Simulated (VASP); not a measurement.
# CdCl2 (strained fluorite): a PBE single-point calculation in VASP

INCAR

```
NBANDS = 20
ENCUT = 520
NSW = 0
ISMEAR = -1
PREC = Accurate
EDIFF = 1E-7
IBRION = -1
LWAVE = .FALSE.
LCHARG = .FALSE.
LREAL = .FALSE.
SIGMA = 0.02
LASPH = .TRUE.
NELM = 120
ISIF = 2
GGA = PE
```

KPOINTS

```
KPOINTS created by Atomic Simulation Environment
0
Gamma
8 8 8
0 0 0
```

KPOINTS_OPT

```
special points
7
Reciprocal
0.0000000000 0.0000000000 0.0000000000 1
0.5000000000 0.0000000000 0.5000000000 1
0.6250000000 0.2500000000 0.6250000000 1
0.3750000000 0.3750000000 0.7500000000 1
0.5000000000 0.5000000000 0.5000000000 1
0.5000000000 0.2500000000 0.7500000000 1
0.2552080000 -0.5000000000 -0.2552080000 1
```

POSCAR

```
Cd Cl
 1.0000000000000000
     0.2643043241000000    3.4606000883000001    3.4606000883000001
     3.4606000883000001    0.2643043241000000    3.4606000883000001
     3.4606000883000001    3.4606000883000001    0.2643043241000000
 Cd  Cl
   1   2
Cartesian
  0.0000000000000000  0.0000000000000000  0.0000000000000000
  1.8070687148842526  1.8070687148842526  1.8070687148842526
  5.3784357858157463  5.3784357858157472  5.3784357858157472
```

VASP ran with the recommended PBE PAW datasets (26 valence electrons in the cell).

Command

```
mpirun -np 1 vasp_std
```

OSZICAR

```
N       E                     dE             d eps       ncg     rms          rms(c)
DAV:   1     0.182937030875E+03    0.18294E+03   -0.12983E+04  2632   0.118E+03
DAV:   2     0.433885194737E+01   -0.17860E+03   -0.17135E+03  3048   0.279E+02
DAV:   3    -0.782599056895E+01   -0.12165E+02   -0.12108E+02  3068   0.743E+01
DAV:   4    -0.795759331412E+01   -0.13160E+00   -0.13156E+00  3048   0.809E+00
DAV:   5    -0.795964565431E+01   -0.20523E-02   -0.20523E-02  3304   0.103E+00    0.638E+00
DAV:   6    -0.714507465257E+01    0.81457E+00   -0.12703E+00  3188   0.134E+01    0.531E+00
DAV:   7    -0.707521379816E+01    0.69861E-01   -0.35733E-01  2932   0.413E+00    0.292E+00
DAV:   8    -0.707130313224E+01    0.39107E-02   -0.55490E-02  2980   0.245E+00    0.482E-01
DAV:   9    -0.707017321267E+01    0.11299E-02   -0.97591E-03  2920   0.110E+00    0.176E-01
DAV:  10    -0.707017463992E+01   -0.14273E-05   -0.97734E-04  2936   0.287E-01    0.479E-02
DAV:  11    -0.707021148814E+01   -0.36848E-04   -0.20942E-04  2936   0.124E-01    0.358E-02
DAV:  12    -0.707021526616E+01   -0.37780E-05   -0.27546E-05  2944   0.371E-02    0.753E-03
DAV:  13    -0.707021479706E+01    0.46910E-06   -0.18265E-06  3152   0.129E-02    0.364E-03
DAV:  14    -0.707021506927E+01   -0.27221E-06   -0.50512E-07  2828   0.434E-03    0.143E-03
DAV:  15    -0.707021505575E+01    0.13516E-07   -0.95475E-09  1680   0.775E-04
   1 F= -.70702151E+01 E0= -.70702151E+01  d E =-.193173E-11
       N       E                     dE             ncg
DAV:   1     0.336922871905E+04   -0.46052E+04      288
DAV:   2     0.215892431548E+04   -0.12103E+04      324
DAV:   3     0.208089651757E+04   -0.78028E+02      328
DAV:   4     0.208007954161E+04   -0.81698E+00      320
DAV:   5     0.208006619624E+04   -0.13345E-01      372
DAV:   6     0.208006600215E+04   -0.19409E-03      324
DAV:   7     0.208006599724E+04   -0.49097E-05      364
DAV:   8     0.208006599711E+04   -0.13374E-06      284
DAV:   9     0.208006599710E+04   -0.36293E-08      208
```

From OUTCAR

```
k-points           NKPTS =     65   k-points in BZ     NKDIM =     65   number of bands    NBANDS=     20

   NELECT =      26.0000    total number of electrons

   dimension x,y,z NGX =    36 NGY =   36 NGZ =   36
   dimension x,y,z NGXF=    72 NGYF=   72 NGZF=   72

  energy-cutoff  :      520.00
  volume of cell :       73.41
      direct lattice vectors                 reciprocal lattice vectors
     0.264304324  3.460600088  3.460600088    -0.162185083  0.150677078  0.150677078
     3.460600088  0.264304324  3.460600088     0.150677078 -0.162185083  0.150677078
     3.460600088  3.460600088  0.264304324     0.150677078  0.150677078 -0.162185083

 k-points in reciprocal lattice and weights: KPOINTS created by Atomic Simulation Env
   0.00000000  0.00000000  0.00000000       0.002
   0.12500000 -0.00000000 -0.00000000       0.012
   0.25000000 -0.00000000 -0.00000000       0.012
   0.37500000  0.00000000  0.00000000       0.012
   0.50000000 -0.00000000 -0.00000000       0.006
   0.12500000  0.12500000  0.00000000       0.012
   0.25000000  0.12500000 -0.00000000       0.023
   0.37500000  0.12500000  0.00000000       0.023
   ...

 E-fermi :   0.9024

 k-point     1 :       0.0000    0.0000    0.0000
  band No.  band energies     occupation
      1     -13.6707      2.00000
      2     -12.3194      2.00000
      3      -6.6906      2.00000
      4      -6.6906      2.00000
      5      -6.6009      2.00000
      6      -6.3840      2.00000
      7      -6.3840      2.00000
      8      -1.5860      2.00000
      9      -1.0827      2.00000
     10      -1.0827      2.00000
     11      -0.4806      2.00000
     12      -0.4806      2.00000
     13       0.0363      2.00000
     14       1.9983      0.00000
     15       5.9095      0.00000
     16       6.8925      0.00000
     17       6.8925      0.00000
     18      10.1624      0.00000
     19      10.1624      0.00000
     20      10.7999      0.00000

 k-point     2 :       0.1250   -0.0000   -0.0000
  band No.  band energies     occupation
      1     -13.6126      2.00000
      2     -12.3778      2.00000
      3      -6.6727      2.00000
      4      -6.6235      2.00000
      5      -6.5779      2.00000
      6      -6.3880      2.00000
      7      -6.3845      2.00000
      8      -1.5767      2.00000
      9      -1.4051      2.00000
     10      -1.1637      2.00000
     11      -0.7641      2.00000
     12      -0.5080      2.00000
     13      -0.0717      2.00000
     14       2.5717      0.00000
     15       6.1639      0.00000
     16       6.8499      0.00000
     17       7.1461      0.00000
     18      10.3295      0.00000
     19      10.3676      0.00000
     20      11.4844      0.00000

 k-point     3 :       0.2500   -0.0000   -0.0000
  band No.  band energies     occupation
      1     -13.4526      2.00000
      2     -12.5322      2.00000
      3      -6.6331      2.00000
      4      -6.5632      2.00000
      5      -6.4393      2.00000
      6      -6.3928      2.00000
      7      -6.3800      2.00000
      8      -2.0740      2.00000
      9      -1.5350      2.00000
     10      -1.3518      2.00000
     11      -1.1633      2.00000
     12      -0.5752      2.00000
     13      -0.3304      2.00000
     14       3.5086      0.00000
     15       6.8409      0.00000
     16       7.1097      0.00000
     17       7.8381      0.00000
     18      10.7634      0.00000
     19      10.9384      0.00000
     20      12.4668      0.00000

 k-point     4 :       0.3750    0.0000    0.0000
  band No.  band energies     occupation
      1     -13.2279      2.00000
      2     -12.7419      2.00000
      3      -6.6021      2.00000
      4      -6.5409      2.00000
      5      -6.3871      2.00000
      6      -6.3642      2.00000
      7      -6.2997      2.00000
      8      -2.5455      2.00000
      9      -1.5780      2.00000
     10      -1.5326      2.00000
     11      -1.3702      2.00000
     12      -0.6422      2.00000
     13      -0.6382      2.00000
     14       4.1515      0.00000
     15       7.6001      0.00000
     16       7.9147      0.00000
     17       8.7383      0.00000
     18      11.1672      0.00000
     19      11.6958      0.00000
     20      11.7627      0.00000

 k-point     5 :       0.5000   -0.0000   -0.0000
  band No.  band energies     occupation
      1     -13.0014      2.00000
      2     -12.9596      2.00000
      3      -6.5925      2.00000
      4      -6.5367      2.00000
      5      -6.3801      2.00000
      6      -6.3535      2.00000
      7      -6.2524      2.00000
      8      -2.6913      2.00000
      9      -1.7079      2.00000
     10      -1.6060      2.00000
     11      -1.3018      2.00000
     12      -0.8097      2.00000
     13      -0.6695      2.00000
     14       4.3746      0.00000
     15       7.9926      0.00000
     16       8.4124      0.00000
     17       9.2491      0.00000
     18      11.1999      0.00000
     19      11.4891      0.00000
     20      12.0814      0.00000

 k-point     6 :       0.1250    0.1250    0.0000
  band No.  band energies     occupation
      1     -13.5980      2.00000
      2     -12.3938      2.00000
      3      -6.6671      2.00000
      4      -6.6258      2.00000
      5      -6.5590      2.00000
      6      -6.3936      2.00000
      7      -6.3803      2.00000
      8      -1.6888      2.00000
      9      -1.3748      2.00000
     10      -1.2333      2.00000
     11      -0.9722      2.00000
     12      -0.3042      2.00000
     13       0.0156      2.00000
     14       2.6200      0.00000
     15       6.0660      0.00000
     16       6.9183      0.00000
     17       7.3444      0.00000
     18      10.2659      0.00000
     19      10.5034      0.00000
     20      11.6113      0.00000

 k-point     7 :       0.2500    0.1250   -0.0000
  band No.  band energies     occupation
      1     -13.4786      2.00000
      2     -12.5075      2.00000
      3      -6.6316      2.00000
      4      -6.5668      2.00000
      5      -6.4668      2.00000
      6      -6.4019      2.00000
      7      -6.3768      2.00000
      8      -2.0674      2.00000
      9      -1.7772      2.00000
     10      -1.5159      2.00000
     11      -0.8424      2.00000
     12      -0.4146      2.00000
     13      -0.0208      2.00000
     14       3.2814      0.00000
     15       6.3355      0.00000
     16       7.3179      0.00000
     17       7.9168      0.00000
     18      10.5351      0.00000
     19      10.8151      0.00000
     20      12.6018      0.00000

 k-point     8 :       0.3750    0.1250    0.0000
  band No.  band energies     occupation
      1     -13.2845      2.00000
      2     -12.6838      2.00000
      3      -6.5884      2.00000
      4      -6.5295      2.00000
      5      -6.4008      2.00000
      6      -6.3694      2.00000
      7      -6.3397      2.00000
      8      -2.6609      2.00000
      9      -1.8679      2.00000
     10      -1.7165      2.00000
     11      -0.8375      2.00000
     12      -0.6261      2.00000
     13      -0.1958      2.00000
     14       3.9474      0.00000
     15       7.1630      0.00000
     16       7.9343      0.00000
     17       8.6947      0.00000
     18      10.6891      0.00000
     19      11.0936      0.00000
     20      12.6813      0.00000

 k-point     9 :       0.5000    0.1250    0.0000
  band No.  band energies     occupation
      1     -13.0592      2.00000
      2     -12.8918      2.00000
      3      -6.5651      2.00000
      4      -6.5173      2.00000
      5      -6.3853      2.00000
      6      -6.3606      2.00000
      7      -6.2745      2.00000
      8      -2.9449      2.00000
      9      -1.9212      2.00000
     10      -1.7062      2.00000
     11      -1.2217      2.00000
     12      -0.4931      2.00000
     13      -0.3694      2.00000
     14       4.3077      0.00000
     15       8.1291      0.00000
     16       8.3353      0.00000
     17       9.1893      0.00000
     18      10.3580      0.00000
     19      11.4441      0.00000
     20      12.7786      0.00000

 k-point    10 :      -0.3750    0.1250   -0.0000
  band No.  band energies     occupation
      1     -13.1196      2.00000
      2     -12.8329      2.00000
      3      -6.5678      2.00000
      4      -6.5198      2.00000
      5      -6.3923      2.00000
      6      -6.3567      2.00000
      7      -6.2761      2.00000
      8      -2.9000      2.00000
      9      -1.8469      2.00000
     10      -1.5809      2.00000
     11      -1.3964      2.00000
     12      -0.6911      2.00000
     13      -0.1697      2.00000
     14       4.2519      0.00000
     15       7.8698      0.00000
     16       8.2376      0.00000
     17       9.1711      0.00000
     18      10.4685      0.00000
     19      11.4957      0.00000
     20      12.7939      0.00000

 ...

  Total       -0.2651735     -0.2651735     -0.2651735      0.5072859      0.5072859      0.5072859
  in kB       -5.7874810     -5.7874810     -5.7874810     11.0716469     11.0716469     11.0716469
  external PRESSURE =      -5.7874810 kB  Pullay stress =       0.0000000 kB

 POSITION                                       TOTAL-FORCE (eV/Angst)
 -----------------------------------------------------------------------------------
      0.00000      0.00000      0.00000         0.000000      0.000000      0.000000
      1.80707      1.80707      1.80707        -0.014038     -0.014038     -0.014038
      5.37844      5.37844      5.37844         0.014038      0.014038      0.014038
 -----------------------------------------------------------------------------------
    total drift:                               -0.000000     -0.000000     -0.000000

  FREE ENERGIE OF THE ION-ELECTRON SYSTEM (eV)
  ---------------------------------------------------
  free  energy   TOTEN  =        -7.0702150558 eV

  energy  without entropy=       -7.0702150558  energy(sigma->0) =       -7.07021506
```

```
gap between bands v and c : 1.55 eV
least direct gap          : 1.96 eV
pressure                  : -0.6 GPa
largest force             : 0.02 eV/Å
```

Band v is the last that the valence electrons fill when counted band by band, and c is the next.

The run took about 84 s on one core of a shared host (Intel Xeon Platinum 8488C) and held 0.28 GiB at most.
